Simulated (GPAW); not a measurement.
# NbW (Fm-3m) in GPAW: convergence with plane-wave cutoff (eV)

Aim: find how far plane-wave cutoff (eV) must go before the results for NbW settle, at PBEsol. This setting moves, with any that are tied to it; all else stays.

Program: GPAW 26.7.0. These are calculated values, not measurements. Logs are shortened: lines on timing, memory, paths and dates and some standing lists are left out, and cuts for length are marked. The log counts tension as positive stress, the text compression.

## 1. Starting point

The structure is cubic, space group Fm-3m (No. 225). The conventional cell has a = 5.359 Å, b = 5.359 Å, c = 5.359 Å, α = 90.00°, β = 90.00°, γ = 90.00°. Around Nb (site symmetry m-3m) lie 6 W at 2.68 Å. W (site symmetry m-3m) is surrounded by 6 Nb at 2.68 Å.

The cell was built by a generator and needn't be a form met in nature.

## 2. With plane-wave cutoff (eV) 200

The input, run.py:

```python
from ase import Atoms
from ase.dft.bandgap import bandgap
from ase.io import write
from ase.units import GPa
from gpaw import GPAW, PW, setup_paths

setup_paths.insert(0, '.')

atoms = Atoms(['Nb', 'W'],
              cell=[[0.0, 2.67934, 2.67934],
                    [2.67934, 0.0, 2.67934],
                    [2.67934, 2.67934, 0.0]],
              scaled_positions=[[0.0, 0.0, 0.0],
                                [0.5, 0.5, 0.5]],
              pbc=True)

calc = GPAW(mode=PW(200),
            xc='PBEsol',
            kpts={'size': (9, 9, 9), 'gamma': True},
            occupations={'name': 'fermi-dirac', 'width': 0.05},
            nbands=26,
            convergence={'density': 1e-05, 'energy': 1e-05},
            maxiter=100,
            txt='gpaw.txt')
atoms.calc = calc
energy = atoms.get_potential_energy()
forces = atoms.get_forces()
stress = atoms.get_stress()
calc.write('gs.gpw')
write('result.traj', atoms)
print(f'Energy: {energy:.6f} eV')
print('Forces (eV/A):')
print(forces.round(4))
print('Stress (GPa):', (stress / GPa).round(3))
print('Fermi level:', round(calc.get_fermi_level(), 4), 'eV')
print(f'Gap: {bandgap(calc)[0]:.4f} eV, direct: {bandgap(calc, direct=True)[0]:.4f} eV')
```

Potentials or basis: PAW data sets generated in the run's folder for this functional, pw.

The run is started by

```bash
$ gpaw-setup -f PBEsol Nb W
$ OMP_NUM_THREADS=1 python run.py
```

It took 11 s on 1 thread of Arm Neoverse V2, shared host; peak memory 0.13 GiB.

Results:

```yaml
Free_energy: -20.1371 eV
Pressure: -13.4 GPa
Band_gap_on_the_k_mesh: none (metal or under the smearing width)
```

## 3. With plane-wave cutoff (eV) 250

run.py: that of step 2 with these lines changed.

```diff
@@ -16,3 +16,3 @@
 
-calc = GPAW(mode=PW(200),
+calc = GPAW(mode=PW(250),
             xc='PBEsol',
```

Potentials or basis: PAW data sets generated in the run's folder for this functional, pw.

The run is started by

```bash
$ gpaw-setup -f PBEsol Nb W
$ OMP_NUM_THREADS=1 python run.py
```

It took 12 s on 1 thread of Arm Neoverse V2, shared host; peak memory 0.13 GiB.

Results:

* Free energy: -20.6039 eV
* Pressure: -10.9 GPa
* Band gap on the k mesh: none (metal or under the smearing width)

## 4. With plane-wave cutoff (eV) 300

run.py: that of step 3 with these lines changed.

```diff
@@ -16,3 +16,3 @@
 
-calc = GPAW(mode=PW(250),
+calc = GPAW(mode=PW(300),
             xc='PBEsol',
```

The run is started by

```bash
$ gpaw-setup -f PBEsol Nb W
$ OMP_NUM_THREADS=1 python run.py
```

It took 13 s on 1 thread of Arm Neoverse V2, shared host; peak memory 0.14 GiB.

Results:

| Property | Result |
| --- | --- |
| Free energy | -20.8322 eV |
| Pressure | -9.0 GPa |
| Band gap on the k mesh | none (metal or under the smearing width) |

## 5. With plane-wave cutoff (eV) 350

run.py: that of step 4 with these lines changed.

```diff
@@ -16,3 +16,3 @@
 
-calc = GPAW(mode=PW(300),
+calc = GPAW(mode=PW(350),
             xc='PBEsol',
```

The run is started by

```bash
$ gpaw-setup -f PBEsol Nb W
$ OMP_NUM_THREADS=1 python run.py
```

Wall time 19 s (1 thread of Arm Neoverse V2, shared host); peak memory 0.14 GiB.

What came out:

| Quantity | Value |
| --- | --- |
| Free energy | -20.9372 eV |
| Pressure | -7.7 GPa |
| Band gap on the k mesh | none (metal or under the smearing width) |

## 6. With plane-wave cutoff (eV) 400

run.py: that of step 5 with these lines changed.

```diff
@@ -16,3 +16,3 @@
 
-calc = GPAW(mode=PW(350),
+calc = GPAW(mode=PW(400),
             xc='PBEsol',
```

Potentials or basis: PAW data sets generated in the run's folder for this functional, pw.

The run is started by

```bash
$ gpaw-setup -f PBEsol Nb W
$ OMP_NUM_THREADS=1 python run.py
```

It took 20 s on 1 thread of Arm Neoverse V2, shared host; peak memory 0.15 GiB.

What came out:

- Free energy: -20.9804 eV
- Pressure: -6.9 GPa
- Band gap on the k mesh: none (metal or under the smearing width)

## 7. With plane-wave cutoff (eV) 500

run.py: that of step 6 with these lines changed.

```diff
@@ -16,3 +16,3 @@
 
-calc = GPAW(mode=PW(400),
+calc = GPAW(mode=PW(500),
             xc='PBEsol',
```

The run is started by

```bash
$ gpaw-setup -f PBEsol Nb W
$ OMP_NUM_THREADS=1 python run.py
```

It took 19 s on 1 thread of Arm Neoverse V2, shared host; peak memory 0.16 GiB.

The run converged. Its results:

- Free energy: -21.0022 eV
- Pressure: -6.5 GPa
- Band gap on the k mesh: none (metal or under the smearing width)

## 8. With plane-wave cutoff (eV) 600

run.py: that of step 7 with these lines changed.

```diff
@@ -16,3 +16,3 @@
 
-calc = GPAW(mode=PW(500),
+calc = GPAW(mode=PW(600),
             xc='PBEsol',
```

The run is started by

```bash
$ gpaw-setup -f PBEsol Nb W
$ OMP_NUM_THREADS=1 python run.py
```

Run time: 32 s. Hardware: 1 thread of Arm Neoverse V2, shared host; peak memory 0.18 GiB.

It converged, with:

| Quantity | Value |
| --- | --- |
| Free energy | -21.0069 eV |
| Pressure | -6.4 GPa |
| Band gap on the k mesh | none (metal or under the smearing width) |

## 9. With plane-wave cutoff (eV) 800

run.py: that of step 8 with these lines changed.

```diff
@@ -16,3 +16,3 @@
 
-calc = GPAW(mode=PW(600),
+calc = GPAW(mode=PW(800),
             xc='PBEsol',
```

Potentials or basis: PAW data sets generated in the run's folder for this functional, pw.

The run is started by

```bash
$ gpaw-setup -f PBEsol Nb W
$ OMP_NUM_THREADS=1 python run.py
```

Wall time 33 s (1 thread of Arm Neoverse V2, shared host); peak memory 0.2 GiB.

It converged, with:

| Quantity | Value |
| --- | --- |
| Free energy | -21.0082 eV |
| Pressure | -6.4 GPa |
| Band gap on the k mesh | none (metal or under the smearing width) |

## 10. With plane-wave cutoff (eV) 1000

run.py: that of step 9 with these lines changed.

```diff
@@ -16,3 +16,3 @@
 
-calc = GPAW(mode=PW(800),
+calc = GPAW(mode=PW(1000),
             xc='PBEsol',
```

Potentials or basis: PAW data sets generated in the run's folder for this functional, pw.

The run is started by

```bash
$ gpaw-setup -f PBEsol Nb W
$ OMP_NUM_THREADS=1 python run.py
```

gpaw.txt:

```text
__  _  _
 | _ |_)|_||  |
 |__||  | ||/\| - 26.7.0

Input parameters:
  mode=PW(ecut=1000.0),
  convergence={'density': 1e-05, 'energy': 1e-05},
  kpts=MonkhorstPack(size=(9, 9, 9), gamma=True),
  maxiter=100,
  nbands=26,
  occupations=Occupations(name='fermi-dirac', width=0.05),
  xc=XC(name='PBEsol')

Diagonalizing LCAO Hamiltonian
Converting LCAO to pw mode

               W

       Nb

Atoms  # Å, Bohr magnetons
|   | symbol |        x |        y |        z |    initial magnetic moments |
|---|--------|----------|----------|----------|-----------------------------|
| 0 |     Nb | 0.000000 | 0.000000 | 0.000000 | ( 0.0000,  0.0000,  0.0000) |
| 1 |      W | 2.679340 | 2.679340 | 2.679340 | ( 0.0000,  0.0000,  0.0000) |

Unit cell  # Å
| periodic |        x |        y |        z |  lengths |    angles |
|----------|----------|----------|----------|----------|-----------|
|      yes | 0.000000 | 2.679340 | 2.679340 | 3.789159 | 60.000000 |
|      yes | 2.679340 | 0.000000 | 2.679340 | 3.789159 | 60.000000 |
|      yes | 2.679340 | 2.679340 | 0.000000 | 3.789159 | 60.000000 |

Number of symmetries: 48
Symmetry operations  # r_c * U_cc + t_c -> r_c
|    | kind |            matrix            |
|----|------|------------------------------|
|  0 |  σ   |  1, 0, 0,  1, 0,-1,  1,-1, 0 |
|  1 |  C2  |  1, 0, 0,  1,-1, 0,  1, 0,-1 |
|  2 |  E   |  1, 0, 0,  0, 1, 0,  0, 0, 1 |
|  3 |  σ   |  1, 0, 0,  0, 0, 1,  0, 1, 0 |
|  4 |  C4  |  1, 0,-1,  1, 0, 0,  1,-1, 0 |
|  5 |  S6  |  1, 0,-1,  1,-1, 0,  1, 0, 0 |
|  6 |  σ   |  1, 0,-1,  0, 1,-1,  0, 0,-1 |
|  7 |  C3  |  1, 0,-1,  0, 0,-1,  0, 1,-1 |
|  8 |  S6  |  1,-1, 0,  1, 0, 0,  1, 0,-1 |
|  9 |  C4  |  1,-1, 0,  1, 0,-1,  1, 0, 0 |
| 10 |  C3  |  1,-1, 0,  0,-1, 1,  0,-1, 0 |
| 11 |  σ   |  1,-1, 0,  0,-1, 0,  0,-1, 1 |
| 12 |  σ   |  0, 1, 0,  1, 0, 0,  0, 0, 1 |
| 13 |  C4  |  0, 1, 0,  0, 1,-1, -1, 1, 0 |
| 14 |  C3  |  0, 1, 0,  0, 0, 1,  1, 0, 0 |
| 15 |  S6  |  0, 1, 0, -1, 1, 0,  0, 1,-1 |
| 16 |  C2  |  0, 1,-1,  1, 0,-1,  0, 0,-1 |
| 17 |  σ   |  0, 1,-1,  0, 1, 0, -1, 1, 0 |
| 18 |  S4  |  0, 1,-1,  0, 0,-1,  1, 0,-1 |
| 19 |  C4  |  0, 1,-1, -1, 1, 0,  0, 1, 0 |
| 20 |  C3  |  0, 0, 1,  1, 0, 0,  0, 1, 0 |
| 21 |  σ   |  0, 0, 1,  0, 1, 0,  1, 0, 0 |
| 22 |  S6  |  0, 0, 1,  0,-1, 1, -1, 0, 1 |
| 23 |  C4  |  0, 0, 1, -1, 0, 1,  0,-1, 1 |
| 24 |  S4  |  0, 0,-1,  1, 0,-1,  0, 1,-1 |
| 25 |  C3  |  0, 0,-1,  0, 1,-1,  1, 0,-1 |
| 26 |  C2  |  0, 0,-1,  0,-1, 0, -1, 0, 0 |
| 27 |  S6  |  0, 0,-1, -1, 0, 0,  0,-1, 0 |
| 28 |  S4  |  0,-1, 1,  1,-1, 0,  0,-1, 0 |
| 29 |  C4  |  0,-1, 1,  0, 0, 1, -1, 0, 1 |
| 30 |  C2  |  0,-1, 1,  0,-1, 0,  1,-1, 0 |
| 31 |  σ   |  0,-1, 1, -1, 0, 1,  0, 0, 1 |
| 32 |  C3  |  0,-1, 0,  1,-1, 0,  0,-1, 1 |
| 33 |  S6  |  0,-1, 0,  0, 0,-1, -1, 0, 0 |
| 34 |  S4  |  0,-1, 0,  0,-1, 1,  1,-1, 0 |
| 35 |  C2  |  0,-1, 0, -1, 0, 0,  0, 0,-1 |
| 36 |  C2  | -1, 1, 0,  0, 1, 0,  0, 1,-1 |
| 37 |  S6  | -1, 1, 0,  0, 1,-1,  0, 1, 0 |
| 38 |  S4  | -1, 1, 0, -1, 0, 1, -1, 0, 0 |
| 39 |  C3  | -1, 1, 0, -1, 0, 0, -1, 0, 1 |
| 40 |  S6  | -1, 0, 1,  0, 0, 1,  0,-1, 1 |
| 41 |  C2  | -1, 0, 1,  0,-1, 1,  0, 0, 1 |
| 42 |  C3  | -1, 0, 1, -1, 1, 0, -1, 0, 0 |
| 43 |  S4  | -1, 0, 1, -1, 0, 0, -1, 1, 0 |
| 44 |  C2  | -1, 0, 0,  0, 0,-1,  0,-1, 0 |
| 45 |  i   | -1, 0, 0,  0,-1, 0,  0, 0,-1 |
| 46 |  σ   | -1, 0, 0, -1, 1, 0, -1, 0, 1 |
| 47 |  C2  | -1, 0, 0, -1, 0, 1, -1, 1, 0 |

BZ-sampling:
  Number of BZ points: 729
  Number of IBZ points: 35

  Monkhorst-Pack size: [9, 9, 9]
  Monkhorst-Pack shift: [0, 0, 0]

K-points  # in reciprocal-cell coordinates
|     |                                coordinates |     weight |
|-----|--------------------------------------------|------------|
|   0 | (  0.00000000,   0.00000000,   0.00000000) | 0.00137174 |
|   1 | (  0.11111111,   0.11111111,   0.00000000) | 0.00823045 |
|   2 | (  0.11111111,   0.11111111,   0.11111111) | 0.01097394 |
|   3 | (  0.22222222,   0.11111111,   0.11111111) | 0.01646091 |
|   4 | (  0.22222222,   0.22222222,   0.00000000) | 0.00823045 |
|   5 | (  0.22222222,   0.22222222,   0.11111111) | 0.03292181 |
|   6 | (  0.22222222,   0.22222222,   0.22222222) | 0.01097394 |
|   7 | (  0.33333333,   0.22222222,   0.11111111) | 0.03292181 |
|   8 | (  0.33333333,   0.22222222,   0.22222222) | 0.03292181 |
|   9 | (  0.33333333,   0.33333333,  -0.33333333) | 0.01646091 |
| ... |                                            |            |
|  34 | (  0.44444444,   0.44444444,   0.44444444) | 0.01097394 |

Plane wave coefficients: 2785
Cutoff: 1000.0 eV

Spin-components: 1 (collinear spins)
Bands:           26
Projectors:      12
Spin-degeneracy: 2
Datatype:        complex128

Parallelization:
  kpt:    1
  domain: 1
  band:   1

Density:
  Valence electrons: 27.0
  Components: 1
  Grid points: [28 28 28]
  Charge: 0.0  # |e|

Potential:
  Grid points: [28 28 28]

species:
  Nb:
    name:    Niobium
    Z:       41.0
    valence: 13
    core:    28
    charge:  0.0  # [|e|]
    compensation charges:
      type: gauss
      rc: 0.40  # [Å]
      lmax: 2
    cutoffs:
      filter: 2.35  # [Å]
      core: 1.51  # [Å]
    projectors
    | kind |    occ | energy [eV] | rcut [Å] |
    |------|--------|-------------|----------|
    |   4s |  2.000 |     -58.318 |    1.323 |
    |   5s |  1.000 |      -4.011 |    1.323 |
    |   4p |  6.000 |     -34.497 |    1.323 |
    |   5p |  0.000 |      -1.086 |    1.323 |
    |   4d |  4.000 |      -3.056 |    1.244 |
    |    d |        |      24.155 |    1.244 |

    Using partial waves for Nb as LCAO basis

  W:
    name:    Tungsten
    Z:       74.0
    valence: 14
    core:    60
    charge:  0.0  # [|e|]
    compensation charges:
      type: gauss
      rc: 0.40  # [Å]
      lmax: 2
    cutoffs:
      filter: 2.36  # [Å]
      core: 3.02  # [Å]
    projectors
    | kind |    occ | energy [eV] | rcut [Å] |
    |------|--------|-------------|----------|
    |   5s |  2.000 |     -78.864 |    1.344 |
    |   6s |  2.000 |      -5.730 |    1.344 |
    |   5p |  6.000 |     -43.252 |    1.355 |
    |   6p |  0.000 |      -1.338 |    1.355 |
    |   5d |  4.000 |      -4.526 |    1.228 |
    |    d |        |      22.686 |    1.228 |

    Using partial waves for W as LCAO basis

Reference energy: -542491.383172  # eV

eigensolver:
  PPCG
  Converge bands: occupied
  niter=2

density mixing:
  MSR1-Mixer
  Pratt-step length: 0.05
  Maximum mixing coefficient: 0.75
  Old densities: 10
  SVD Regularization: 0.005
  Good broyden scale: 1.0
  Trust region scale: 1.0
  Backstep threshold: 4.0
  History deletion threshold: 6.0
  Fourier metric: weight=20.0, sigma=0.015

occupation numbers:
  Fermi-Dirac:
    width: 0.0500  # eV

poisson solver:
  ecut: 8000.0  # eV

xc functional:
  name: PBEsol with 2 nearest neighbor stencil

convergence criteria:
- Maximum integral of absolute [dens]ity change: 1e-05 electrons / valence electron
- Maximum [total energy] change in last 3 cyles: 1e-05 eV / valence electron
- Maximum integral of absolute [eigenst]ate change: 4e-08 eV^2 / valence electron
maximum number of iterations: 100

SCF iterations
|iter     | |      energy | eigst |  dens |
|---------|-|-------------|-------|-------|
|iter:   1| |  -22.054262 | -0.07 |       |
|iter:   2| |  -21.731623 | -2.36 | -1.11 |
|iter:   3| |  -21.036219 | -1.69 | -1.17 |
|iter:   4| |  -21.005982 | -2.64 | -1.59 |
|iter:   5| |  -21.003995 | -3.70 | -1.95 |
|iter:   6| |  -21.003991 | -4.20 | -2.27 |
|iter:   7| |  -21.003800c| -5.34 | -2.96 |
|iter:   8| |  -21.003800c| -7.07 | -3.89 |
|iter:   9| |  -21.003800c| -8.31c| -4.46 |
|iter:  10| |  -21.003800c| -9.10c| -5.44c|

Converged in 10 steps
Energy contributions relative to reference atoms: (reference = -542491.383172)

Energy contributions:
  Kinetic:          -3.473911
  Coulomb:          -2.110589
  Zero:             -0.141146
  External:          0.000000
  Xc:              -15.273700
  Entropy:          -0.008907
  Spinorbit:         0.000000
  ----------------------------
  Free energy:     -21.008253
  Extrapolated:    -21.003800

dipole moment: (-19.647966, -19.647966, -19.647966)  # |e|*Ang

Fermi level: 10.688
Eigenvalues  # (at kpt = [0.000, 0.000, 0.000])
| band index |      eig [eV] | occ [0-2] |
|------------|---------------|-----------|
|          0 |       -62.716 |     2.000 |
|        ... |               |           |
|          6 |       -19.863 |     2.000 |
|          7 |       -19.863 |     2.000 |
|          8 |         3.766 |     2.000 |
|          9 |         7.300 |     2.000 |
|         10 |         7.300 |     2.000 |
|         11 |         7.637 |     2.000 |
[... 8 lines left out ...]
|         20 |        22.477 |     0.000 |
|         21 |        22.477 |     0.000 |
|        ... |               |           |
|         25 |        25.627 |     0.000 |

No gap
No difference between direct/indirect transitions

Forces  # eV/Ang
|       x |        y |        z |
|---------|----------|----------|
| 0.00000 | -0.00000 | -0.00000 |  # Nb   0
| 0.00000 |  0.00000 |  0.00000 |  # W    1

Stress tensor  # eV/Ang^3
|        x |         y |         z |
|----------|-----------|-----------|
| 0.039750 |  0.000000 |  0.000000 |
| 0.000000 |  0.039750 | -0.000000 |
| 0.000000 | -0.000000 |  0.039750 |

# Writing to gs.gpw (mode='')
```

It took 52 s on 1 thread of Arm Neoverse V2, shared host; peak memory 0.23 GiB.

Results:

| Quantity | Value |
| --- | --- |
| Free energy | -21.0083 eV |
| Pressure | -6.4 GPa |
| Band gap on the k mesh | none (metal or under the smearing width) |

## 11. Result

```tsv
plane-wave cutoff (eV)	energy less the tightest run, at zero smearing (meV/atom)	pressure (GPa)	SCF cycles	CPU time (s)	peak memory (GiB)
200	435.51	-13.44	10	11	0.13
250	202.13	-10.87	10	12	0.13
300	88.04	-8.98	10	13	0.14
350	35.54	-7.68	10	19	0.14
400	13.94	-6.92	10	20	0.15
500	3.02	-6.48	10	19	0.16
600	0.69	-6.40	10	32	0.18
800	0.00	-6.37	10	33	0.2
1000	0.00	-6.37	10	52	0.23
```

Against the tightest run, the energy stays within 1 meV/atom from 600 on; the pressure stays within 0.1 GPa from 600 on. The tightest run that finished is the yardstick and may itself not be fully converged.
